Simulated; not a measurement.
Structure search for ScGa2As3

All numbers below come from an electronic-structure code, DFT PBE, scalar-relativistic, plane waves, PAW. Settings: cutoff 420 eV, Γ-centred meshes spaced at most about 0.3 Å⁻¹, and about 0.25 Å⁻¹ or finer for metals (2π included), Gaussian smearing. No spin polarisation.

The zero of energy is the elements' standard structures at the same level; no fitted shifts are applied.

Temperature and zero-point effects are left out. Larger cells and other orderings weren't all tried, so the list isn't exhaustive. Kohn–Sham gaps at this level usually fall short of measured ones. The reference form of As is held partly by dispersion forces, which this level lacks.

Invented guesses were relaxed alike, and ends that match in structure were merged. ΔE counts from the first row. Coordination counts As atoms around Ga and Sc (those within 1.25 times the shortest such distance or 1.15 times the sum of covalent radii). The ends were matched against large subsets of the Crystallography Open Database and the Materials Project, so a missing match doesn't prove that a structure is unreported.

| # | reached from | type and space group | atoms | Å³/atom | coordination | ΔE (meV/atom) | gap on mesh (eV) | in databases |
| --- | --- | --- | --- | --- | --- | --- | --- | --- |
| 1 | a cell proposed by chemical analogy | Cmc2_1 (No. 36) | 12 | 25.4 | Sc 4, Ga 4 | 0 | 1.30 | no match |
| 2 | a cell proposed by chemical analogy | I-4m2 (No. 119) | 6 | 25.4 | Sc 4, Ga 4 | 5 | 0.41 | no match |
| 3 | a cell proposed by chemical analogy | Imm2 (No. 44) | 6 | 25.5 | Sc 4, Ga 4 | 9 | 1.13 | no match |
| 4 | a cell proposed by chemical analogy | P-3m1 (No. 164) | 6 | 20.1 | Sc 6, Ga 6 | 105 | 0.00 | no match |
| 5 | a cell proposed by chemical analogy | Immm (No. 71) | 6 | 20.3 | Sc 6, Ga 6 | 132 | 0.00 | no match |

The lowest: Space group Cmc2_1 (No. 36), orthorhombic, a = 12.609 Å, b = 7.276 Å, c = 6.652 Å. Sc is surrounded by 4 As at 2.66 Å; Ga is surrounded by 4 As at 2.49–2.52 Å; As on a site of symmetry 1 has 3 Ga at 2.49 Å and 1 Sc at 2.66 Å; around As on a site of symmetry m lie 2 Ga at 2.52 Å and 2 Sc at 2.66 Å. Its energy over the elements is −0.476 eV/atom. It lies below the elements, which doesn't yet make it stable against other compounds or structures. An observed structure of this formula, if there is one, may be missing.

```xyz
12
Lattice="6.3043 -3.6382 0.0000 6.3043 3.6382 0.0000 0.0000 0.0000 6.6523" Properties=species:S:1:pos:R:3 pbc="T T T"
Sc    6.3043    2.4265    6.6055
Sc    6.3043   -2.4265    3.2794
Ga    4.1592   -1.1865    0.0188
Ga    8.4494   -1.1865    0.0188
Ga    4.1592    1.1865    3.3450
Ga    8.4494    1.1865    3.3450
As    8.5124    1.1554    5.8330
As    4.0962    1.1554    5.8330
As    6.3043   -2.2775    5.9384
As    8.5124   -1.1554    2.5069
As    4.0962   -1.1554    2.5069
As    6.3043    2.2775    2.6123
```

The second: Space group I-4m2 (No. 119), tetragonal, a = 4.120 Å, c = 17.990 Å. Around Sc lie 4 As at 2.64 Å; around Ga lie 4 As at 2.50–2.51 Å; As on a site of symmetry 2mm has 2 Ga at 2.51 Å and 2 Sc at 2.64 Å; around As on a site of symmetry -4m2 lie 4 Ga at 2.50 Å. Counting As atoms around Ga and Sc, the first and the second both have Sc 4, Ga 4. Cells relaxed within their symmetry can be saddle points. Some types were kept out of the candidates beforehand, so the set may lack a known form.
